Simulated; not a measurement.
# NbPS: testing the settings of Wannier runs, part 2 of 2

Which of these Wannier inputs for NbPS end well? Each is run as it stands.

Plane waves, PAW; the settings change from run to run, as each input shows. Earlier steps stand in the parts before.

### Step 4. Try 3

Contents of input.yaml:

```yaml
crystal:
  lattice:
    - [-1.7505901886, 2.3550838498, 5.9504704371]
    - [1.7505901886, -2.3550838498, 5.9504704371]
    - [1.7505901886, 2.3550838498, -5.9504704371]
  atoms:
    - { symbol: Nb, position: [0.377503519, 0.877503519, 0.5] }
    - { symbol: Nb, position: [0.622496481, 0.122496481, 0.5] }
    - { symbol: P, position: [0.2377053188, 0.5, 0.7377053188] }
    - { symbol: P, position: [0.7622946812, 0.5, 0.2622946812] }
    - { symbol: S, position: [0.7863816776, 0.7863816776, 0.0] }
    - { symbol: S, position: [0.2136183224, 0.2136183224, 0.0] }
kpoints:
  mp_grid: { grid: [8, 8, 8] }
  band_path:
    path:
      - [[0.0, 0.0, 0.0], [0.5, 0.5, -0.5], [0.2716374653334, 0.7283625346666, -0.2716374653334]]
      - [[-0.2716374653334, 0.2716374653334, 0.2716374653334], [0.0, 0.0, 0.0], [0.2891606735926, -0.2891606735926, 0.2891606735926]]
      - [[0.7108393264074, 0.2891606735926, -0.2891606735926], [0.5, 0.5, -0.5]]
      - [[0.0, 0.0, 0.0], [1.540621477159e-17, 0.5, 1.993328168912e-17], [0.25, 0.25, 0.25], [0.5, -1.993328168912e-17, 1.993328168912e-17], [0.0, 0.0, 0.0], [4.150111519657e-17, 5.640434550318e-18, 0.5], [0.25, 0.25, 0.25]]
    npoints: 10
hamiltonian:
  xc: pbe
scf:
  occupations: { method: fermi_dirac, width: 0.02 }
  n_extra_bands: 10
output:
  forces: false
  stress: false
  eigenvalues: true
  wannier:
    kmesh: [6, 6, 6]
    projections: [{ species: Nb, l: d, shell: 4 }]
    minimise: true
    write_hr: true
    conv_tol: 1.0e-08
    max_iter: 1000
    disentanglement: { window: [13.03, 13.58] }
  write_density: true
  write_potential: true
  elf: true
  volumetric_format: npy
```

On the command line:

```bash
> dft run input.yaml --threads 2 --pin off --max-ram 20275MiB --backend cpu --events-out ev --progress --plain --runs-dir out
```

The log of the run:

```text
basis.fft_grid_basis auto: the FFT boxes are laid along the combinations [[1, -1, 0], [0, 1, 0], [0, 1, 1]] of the cell's own vectors, 5.869, 6.635 and 3.501 Å long. The dense box has 40×45×24 points. Along the cell's own vectors, as sized, it would have 45×45×45, 2.11 times as many. Of the 8 symmetry operations that the crystal satisfies within crystal.symmetry.tolerance (time reversal apart; of a slab, those that keep its plane) the dense box along the cell's own vectors carries 8, and the one as laid loses 6 of those. basis.fft_grid_basis: typed keeps the cell's own vectors: state it where this run's energies or levels are differenced outside the engine with another run's, or held beside a run that keeps those vectors. Those combinations have planes normal to reciprocal vector 3, as the cell's own vectors have. Each planar average written beside output.write_density, output.write_potential has a row for each plane of the box: 24. The volumetric files lie along those combinations, not along the cell's own vectors: a cube or XSF file states them, and fields.json those of NumPy files.
scf.n_extra_bands = 10 over 24 filled bands (N_el = 48.0): the run solves 34 bands
Engine: dft, x86_64-unknown-linux-gnu
Pseudopotentials: kind: paw
Pseudopotential: Nb, paw, valence charge 13, recommended cutoff 420 eV (normal), Nb.paw
Pseudopotential: P, paw, valence charge 5, recommended cutoff 420 eV (normal), P.paw
Pseudopotential: S, paw, valence charge 6, recommended cutoff 420 eV (normal), S.paw
Functional definition: PBE
  parameter kappa = 0.804
  parameter beta = 0.06672455060314922
  exchange = pbe_x(kappa = kappa, mu = beta*pi^2/3)
  correlation = pbe_c(beta = beta)
Crystal: 6 atoms, lattice volume = 98.130 Å³
Basis set: ecut = 420 eV, 1913 PW (Γ), FFT grids on a1−a2, a2, a2+a3
Bands: 34, of which v1, the nominal top of the filled ones, is band 24 counted from 1 (23 counted from 0)
Symmetry: 8 space group operations
Space group: Immm (ITA 71), of the structure as read, at distance tolerance 4.6e-5 Å
k-points: 95 of 512
Non-local potential: Nb, projectors of the file, l = 0: 3, l = 1: 2, l = 2: 2, l = 3: 1
Non-local potential: P, projectors of the file, l = 0: 2, l = 1: 2, l = 2: 2
Non-local potential: S, projectors of the file, l = 0: 2, l = 1: 2, l = 2: 2
PAW form: soft (Blöchl's): semilocal exchange-correlation on the pseudo side does not see the compensation charge
PAW one-centre angular grid: Nb, 590 points (default); XC on 64 Gauss nodes
PAW one-centre angular grid: P, 110 points (default); XC on 64 Gauss nodes
PAW one-centre angular grid: S, 110 points (default); XC on 64 Gauss nodes
Initial density: superposition of atomic densities (neutral atoms: chi_scale 0, normalization atom), corrected by the library's trained network
Initial wavefunctions: pseudopotential atomic-orbital guess
Functional: x = pbe(κ = 0.804, μ = 0.2195149727645171), c = pbe(β = 0.06672455060314922)
SCF iter   1: F=—  HF=-12425.135006 eV  |F-HF|=—  |Δ(HF+E_count)|=         —  Δρ=5.66e-3  dr2=1.45e-2  ethr=1.77e-3  ⟨swp⟩=6.4  Hψ=15956  notcnv=0  defer=5
preconditioner: auto → Kerker (q_TF=auto, 2.422 Å⁻¹)  [metal: Δε(μ)=0.002 eV  Ē_g=8.475 eV  σ=0.020 eV  W_gap=0.03  n_scr=24 (ndim 8)  ℏωp=21.2 eV  f_vac=0.000  D(μ)=3.47/eV (n_scr^D=32)]
SCF iter   2: F=—  HF=-12425.138721 eV  |F-HF|=—  |Δ(HF+E_count)|=   3.72e-3  Δρ=3.18e-3  dr2=4.69e-3  ethr=3.03e-5  ⟨swp⟩=2.0  Hψ=4752  notcnv=0  defer=264
SCF iter   3: F=—  HF=-12425.141071 eV  |F-HF|=—  |Δ(HF+E_count)|=   2.35e-3  Δρ=3.06e-4  dr2=5.72e-5  ethr=9.77e-6  ⟨swp⟩=2.6  Hψ=5469  notcnv=0  defer=264
SCF iter   4: F=—  HF=-12425.141095 eV  |F-HF|=—  |Δ(HF+E_count)|=   2.45e-5  Δρ=7.65e-5  dr2=5.44e-6  ethr=1.19e-7  ⟨swp⟩=2.5  Hψ=5180  notcnv=0  defer=264
SCF iter   5: F=—  HF=-12425.141097 eV  |F-HF|=—  |Δ(HF+E_count)|=   1.63e-6  Δρ=1.72e-5  dr2=3.43e-7  ethr=1.13e-8  ⟨swp⟩=2.3  Hψ=4438  notcnv=0  defer=264
SCF iter   6: F=-12425.141097 eV  HF=-12425.141097 eV  |F-HF|=5.62e-9  |Δ(HF+E_count)|=   1.08e-7  Δρ=3.73e-6  dr2=2.54e-8  ethr=2.08e-10  ⟨swp⟩=7.2  Hψ=9929  notcnv=0
SCF 1 converged in 6 iterations: F = -12425.141097 eV  dr2 = 2.54e-8
NSCF: frozen V_eff on 114 k-points
NSCF: frozen V_eff on 49 k-points
WARN: eigensolver did not converge in 22 slots of this pass, the one above among them; of largest residual over every band (k=40): 1 band(s) unlocked (lowest unlocked band 33, counted from 0; max residual 9.17e-3 eV among the unlocked bands, 9.17e-3 eV over every band); of lowest unlocked band (k=42): band 32
the Wannier pass solved 49 of the 216 points of its mesh, and has the states at the others by symmetry: states obtained by the crystal's operations at points that were solved too leave a residual of 2.32e-13 eV (read by the count's bands and the next), within 1.11e-5 eV
SCF converged after 6 iterations
Free energy (F): -12425.141097 eV
Harris-Foulkes:  -12425.141097 eV  (|F-HF|=5.62e-9)
Internal energy: -12425.136299 eV  (E = F + TS)
E sigma→0 (E₀):  -12425.138698 eV
Entropy (-TS):   -0.004798 eV (-0.800 meV/atom)
Fermi energy:    13.291073 eV
--- Per-component energies (eV) ---
  E_band       = -161.416195
  E_kinetic    = 1148.015681
  E_local      = -2144.767349  (includes V_loc(G=0)·N_el)
  E_nonlocal   = 360.917736
  E_hartree    = 720.113580
  E_xc         = -671.952505
  E_vxc        = -727.468366  (∫ρ·V_xc dr)
  E_paw        = -8485.031180  (= ΣΔE_a)
  E_vpaw       = -238.338527  (= ΣTr[D̂ρ^β])
  E_aug_tail   = 0.000025  (compensation charges beyond the density's cutoff)
  E_ewald      = -3352.432288
  E_smearing   = -0.004798  (= −TS)
  E_closure    = -0.000000  (closes the sum)
  Σ components = -12425.141097   (vs F -12425.141097, Δ=0.00e0)
--- Band table (eV; the first three rows and the last of 95) ---
  k-point 0: bands = ["-42.5755", "-42.5304", "-18.8249", "-18.7452", "-18.7039", "-18.5980", "-18.5489", "-18.3768", "-1.9357", "0.2904", "0.6196", "4.7768", "5.4861", "6.1443", "6.9038", "8.9386", "9.4056", "9.4976", "10.8962", "11.1644", "11.2194", "11.3962", "12.1175", "12.7984", "13.2781", "13.5494", "14.6392", "15.0207", "15.1430", "15.1771", "15.6720", "17.2782", "17.3975", "17.5181"]
  k-point 1: bands = ["-42.5739", "-42.5291", "-18.8181", "-18.7446", "-18.7022", "-18.6247", "-18.5716", "-18.3759", "-1.6923", "0.3469", "0.5410", "3.9143", "6.2652", "6.5768", "7.2142", "8.7764", "9.2435", "9.2768", "10.5361", "10.7095", "11.1163", "11.1544", "11.3967", "12.5050", "13.6615", "13.7203", "14.8967", "15.0251", "15.3469", "15.5177", "15.7844", "16.9001", "17.5765", "18.0591"]
  k-point 2: bands = ["-42.5702", "-42.5261", "-18.8012", "-18.7436", "-18.6981", "-18.6879", "-18.6257", "-18.3738", "-1.0358", "0.3588", "0.5244", "3.0043", "6.9004", "7.1683", "7.7938", "8.4555", "8.8013", "9.1856", "9.5567", "10.2105", "10.4817", "10.8331", "10.9566", "12.5686", "13.7614", "14.3654", "14.7834", "15.3930", "15.4992", "15.7287", "16.2087", "16.4163", "17.1488", "18.4088"]
  k-point 94: bands = ["-42.5740", "-42.5319", "-18.7963", "-18.7578", "-18.6912", "-18.6033", "-18.5435", "-18.4081", "-1.4240", "-0.6974", "0.7684", "4.7868", "6.1203", "6.8449", "8.0319", "8.3656", "8.6870", "8.7412", "10.0142", "10.9000", "11.3643", "11.3812", "11.6769", "12.0156", "12.8904", "14.5196", "14.7826", "14.8984", "15.7721", "16.2060", "16.3080", "16.4749", "17.9537", "18.3412"]
Error: output.wannier: at mesh point 0 (counted from 0) output.wannier.disentanglement.window holds 2 states for 10 functions, beside 0 of inner shells that are left out. Raise the window's top, and output.wannier.disentanglement.top_band where it is typed. No Wannier file is written
```

It took 15 s on 2 threads of AMD EPYC 7R13 (Zen 3), shared host; peak memory 0.84 GiB.

**Diagnosis.** It ended in an error. The outer window holds fewer states than functions. Fix: widen it.

### Step 5. Try 4

input.yaml: that of step 4 with these lines changed.

```diff
@@ -25,3 +25,3 @@
   occupations: { method: fermi_dirac, width: 0.02 }
-  n_extra_bands: 10
+  n_extra_bands: 6
 output:
@@ -37,3 +37,3 @@
     max_iter: 1000
-    disentanglement: { window: [13.03, 13.58] }
+    stability_check: false
   write_density: true
```

On the command line:

```bash
> dft run input.yaml --threads 2 --pin off --max-ram 20275MiB --backend cpu --events-out ev --progress --plain --runs-dir out
```

The log of the run:

```text
basis.fft_grid_basis auto: the FFT boxes are laid along the combinations [[1, -1, 0], [0, 1, 0], [0, 1, 1]] of the cell's own vectors, 5.869, 6.635 and 3.501 Å long. The dense box has 40×45×24 points. Along the cell's own vectors, as sized, it would have 45×45×45, 2.11 times as many. Of the 8 symmetry operations that the crystal satisfies within crystal.symmetry.tolerance (time reversal apart; of a slab, those that keep its plane) the dense box along the cell's own vectors carries 8, and the one as laid loses 6 of those. basis.fft_grid_basis: typed keeps the cell's own vectors: state it where this run's energies or levels are differenced outside the engine with another run's, or held beside a run that keeps those vectors. Those combinations have planes normal to reciprocal vector 3, as the cell's own vectors have. Each planar average written beside output.write_density, output.write_potential has a row for each plane of the box: 24. The volumetric files lie along those combinations, not along the cell's own vectors: a cube or XSF file states them, and fields.json those of NumPy files.
scf.n_extra_bands = 6 over 24 filled bands (N_el = 48.0): the run solves 30 bands
[... 10 set-up lines as earlier in the session ...]
Crystal: 6 atoms, lattice volume = 98.130 Å³
Basis set: ecut = 420 eV, 1913 PW (Γ), FFT grids on a1−a2, a2, a2+a3
Bands: 30, of which v1, the nominal top of the filled ones, is band 24 counted from 1 (23 counted from 0)
[... 2 set-up lines as earlier in the session ...]
k-points: 95 of 512
[... 10 set-up lines as earlier in the session ...]
SCF iter   1: F=—  HF=-12425.135164 eV  |F-HF|=—  |Δ(HF+E_count)|=         —  Δρ=5.66e-3  dr2=1.44e-2  ethr=1.77e-3  ⟨swp⟩=6.7  Hψ=14200  notcnv=0
preconditioner: auto → Kerker (q_TF=auto, 2.422 Å⁻¹)  [metal: Δε(μ)=0.003 eV  Ē_g=7.524 eV  σ=0.020 eV  W_gap=0.03  n_scr=24 (ndim 8)  ℏωp=21.2 eV  f_vac=0.000  D(μ)=3.47/eV (n_scr^D=32)]
SCF iter   2: F=—  HF=-12425.138674 eV  |F-HF|=—  |Δ(HF+E_count)|=   3.51e-3  Δρ=3.15e-3  dr2=4.46e-3  ethr=2.99e-5  ⟨swp⟩=2.0  Hψ=4237  notcnv=0  defer=58
SCF iter   3: F=—  HF=-12425.141067 eV  |F-HF|=—  |Δ(HF+E_count)|=   2.39e-3  Δρ=3.32e-4  dr2=7.03e-5  ethr=9.30e-6  ⟨swp⟩=2.6  Hψ=5096  notcnv=0  defer=58
SCF iter   4: F=—  HF=-12425.141095 eV  |F-HF|=—  |Δ(HF+E_count)|=   2.81e-5  Δρ=7.56e-5  dr2=6.00e-6  ethr=1.46e-7  ⟨swp⟩=2.4  Hψ=4719  notcnv=0  defer=58
SCF iter   5: F=—  HF=-12425.141097 eV  |F-HF|=—  |Δ(HF+E_count)|=   1.42e-6  Δρ=2.13e-5  dr2=5.72e-7  ethr=1.25e-8  ⟨swp⟩=2.7  Hψ=4549  notcnv=0  defer=58
SCF iter   6: F=-12425.141097 eV  HF=-12425.141097 eV  |F-HF|=7.86e-9  |Δ(HF+E_count)|=   1.34e-7  Δρ=4.84e-6  dr2=4.09e-8  ethr=2.08e-10  ⟨swp⟩=5.7  Hψ=7591  notcnv=0
SCF 1 converged in 6 iterations: F = -12425.141097 eV  dr2 = 4.09e-8
NSCF: frozen V_eff on 114 k-points
NSCF: frozen V_eff on 49 k-points
WARN: eigensolver did not converge in 32 slots of this pass, the one above among them; of largest residual over every band (k=46): 1 band(s) unlocked (lowest unlocked band 29, counted from 0; max residual 6.31e-3 eV among the unlocked bands, 6.31e-3 eV over every band); of lowest unlocked band (k=1): band 29
the Wannier pass solved 49 of the 216 points of its mesh, and has the states at the others by symmetry: states obtained by the crystal's operations at points that were solved too leave a residual of 3.61e-13 eV (read by the count's bands and the next), within 1.11e-5 eV
NSCF: frozen V_eff on 49 k-points
the Wannier pass solved 49 of the 216 points of its mesh, and has the states at the others by symmetry: states obtained by the crystal's operations at points that were solved too leave a residual of 3.59e-13 eV (read by the count's bands and the next), within 1.11e-5 eV
SCF converged after 6 iterations
Free energy (F): -12425.141097 eV
Harris-Foulkes:  -12425.141097 eV  (|F-HF|=7.86e-9)
Internal energy: -12425.136299 eV  (E = F + TS)
E sigma→0 (E₀):  -12425.138698 eV
Entropy (-TS):   -0.004798 eV (-0.800 meV/atom)
Fermi energy:    13.291075 eV
--- Per-component energies (eV) ---
  E_band       = -161.416117
  E_kinetic    = 1148.015422
  E_local      = -2144.766096  (includes V_loc(G=0)·N_el)
  E_nonlocal   = 360.917617
  E_hartree    = 720.112591
  E_xc         = -671.952519
  E_vxc        = -727.468376  (∫ρ·V_xc dr)
  E_paw        = -8485.031051  (= ΣΔE_a)
  E_vpaw       = -238.338435  (= ΣTr[D̂ρ^β])
  E_aug_tail   = 0.000025  (compensation charges beyond the density's cutoff)
  E_ewald      = -3352.432288
  E_smearing   = -0.004798  (= −TS)
  E_closure    = 0.000000  (closes the sum)
  Σ components = -12425.141097   (vs F -12425.141097, Δ=0.00e0)
--- Band table (eV; the first three rows and the last of 95) ---
  k-point 0: bands = ["-42.5754", "-42.5303", "-18.8249", "-18.7452", "-18.7039", "-18.5980", "-18.5489", "-18.3767", "-1.9357", "0.2904", "0.6196", "4.7768", "5.4861", "6.1443", "6.9038", "8.9385", "9.4056", "9.4976", "10.8962", "11.1644", "11.2194", "11.3962", "12.1175", "12.7984", "13.2781", "13.5494", "14.6392", "15.0207", "15.1430", "15.1771"]
  k-point 1: bands = ["-42.5739", "-42.5291", "-18.8181", "-18.7446", "-18.7022", "-18.6247", "-18.5716", "-18.3758", "-1.6923", "0.3469", "0.5410", "3.9143", "6.2652", "6.5768", "7.2142", "8.7764", "9.2435", "9.2768", "10.5361", "10.7095", "11.1164", "11.1544", "11.3967", "12.5050", "13.6615", "13.7203", "14.8967", "15.0251", "15.3469", "15.5177"]
  k-point 2: bands = ["-42.5702", "-42.5260", "-18.8012", "-18.7436", "-18.6980", "-18.6879", "-18.6257", "-18.3738", "-1.0358", "0.3588", "0.5244", "3.0042", "6.9004", "7.1683", "7.7938", "8.4555", "8.8013", "9.1856", "9.5567", "10.2105", "10.4817", "10.8331", "10.9566", "12.5687", "13.7614", "14.3654", "14.7834", "15.3930", "15.4992", "15.7287"]
  k-point 94: bands = ["-42.5740", "-42.5318", "-18.7963", "-18.7578", "-18.6911", "-18.6033", "-18.5435", "-18.4081", "-1.4240", "-0.6974", "0.7684", "4.7867", "6.1203", "6.8449", "8.0319", "8.3656", "8.6870", "8.7412", "10.0142", "10.9000", "11.3643", "11.3812", "11.6769", "12.0156", "12.8905", "14.5196", "14.7826", "14.8985", "15.7721", "16.2060"]
Wannier search: line search 1 of at most 1000: gauge-dependent spread (as the search counts it) 1.1590461 Å², largest recent change 1.2e-1 Å² against conv_tol 1.0e-8 Å², 0 stops escaped
Wannier search: line search 100 of at most 1000: gauge-dependent spread (as the search counts it) 1.1005534 Å², largest recent change 2.8e-5 Å² against conv_tol 1.0e-8 Å², 0 stops escaped
Wannier search: line search 200 of at most 1000: gauge-dependent spread (as the search counts it) 1.0963777 Å², largest recent change 1.2e-4 Å² against conv_tol 1.0e-8 Å², 0 stops escaped
Wannier search: line search 300 of at most 1000: gauge-dependent spread (as the search counts it) 1.0911651 Å², largest recent change 8.4e-5 Å² against conv_tol 1.0e-8 Å², 0 stops escaped
Wannier search: line search 400 of at most 1000: gauge-dependent spread (as the search counts it) 1.0858408 Å², largest recent change 4.3e-5 Å² against conv_tol 1.0e-8 Å², 0 stops escaped
Wannier search: line search 500 of at most 1000: gauge-dependent spread (as the search counts it) 1.0814156 Å², largest recent change 8.7e-5 Å² against conv_tol 1.0e-8 Å², 0 stops escaped
Wannier search: line search 600 of at most 1000: gauge-dependent spread (as the search counts it) 1.0787812 Å², largest recent change 3.1e-5 Å² against conv_tol 1.0e-8 Å², 0 stops escaped
Wannier search: line search 700 of at most 1000: gauge-dependent spread (as the search counts it) 1.0773093 Å², largest recent change 9.5e-6 Å² against conv_tol 1.0e-8 Å², 0 stops escaped
Wannier search: line search 800 of at most 1000: gauge-dependent spread (as the search counts it) 1.0765160 Å², largest recent change 1.3e-5 Å² against conv_tol 1.0e-8 Å², 0 stops escaped
Wannier search: line search 900 of at most 1000: gauge-dependent spread (as the search counts it) 1.0761530 Å², largest recent change 3.9e-6 Å² against conv_tol 1.0e-8 Å², 0 stops escaped
Wannier search: line search 1000 of at most 1000: gauge-dependent spread (as the search counts it) 1.0759762 Å², largest recent change 1.1e-6 Å² against conv_tol 1.0e-8 Å², 0 stops escaped
Error: MLWF gauge products (tight-binding model / AHC scan) refused: spread minimisation did not converge (1000 line searches; its last line searches changed the spread by 1.1e-6 Å² at most; in the .spreads.toml file omega_d_ang2 is 8.540e-2 of an omega_total_ang2 of 4.233e1) — output.wannier.max_iter raises the budget of line searches: a rerun under a larger one that converges, or whose omega_d_ang2 + omega_od_ang2 ends lower by much more than its last changes, shows that the search was still descending; failing that, if its last changes of the spread are small and the .spreads.toml file's omega_d_ang2 is a small part of its omega_total_ang2, the search rests on a plateau: set output.wannier.conv_tol a little above those changes (a looser conv_tol leaves a stop farther from its stationary point); if not, a looser conv_tol would pass a gauge far from the minimum: give the search better projections (output.wannier.projections)
```

Run time: 30 s. Hardware: 2 threads of AMD EPYC 7R13 (Zen 3), shared host; peak memory 0.95 GiB.

The run did not converge. The last message names the cause.

### Step 6. Summary

This closing draws on all 2 parts.

| try | settings | ended | fault | time |
| --- | --- | --- | --- | --- |
| 1 | PBE, 24 functions, 6×6×6, window -12.47 to 29.53 eV, frozen 5.53 to 15.03 eV | stopped by an error | some combination of the trial orbitals has almost no weight, at one k point, in the states chosen from the window | 86 s |
| 2 | r2SCAN, 24 functions, 6×6×6, window -12.36 to 29.64 eV, frozen 5.64 to 15.14 eV | stopped by an error | some combination of the trial orbitals has almost no weight, at one k point, in the states chosen from the window | 1.9 min |
| 3 | PBE, 10 functions, 6×6×6, window 13.03 to 13.58 eV | stopped by an error | the outer window holds fewer states than functions | 15 s |
| 4 | PBE, 10 functions, 6×6×6 | not converged | see the message | 30 s |

**Reading.** 3 stopped by an error, 1 not converged. No run passed without a fault or warning, so no result is quoted.
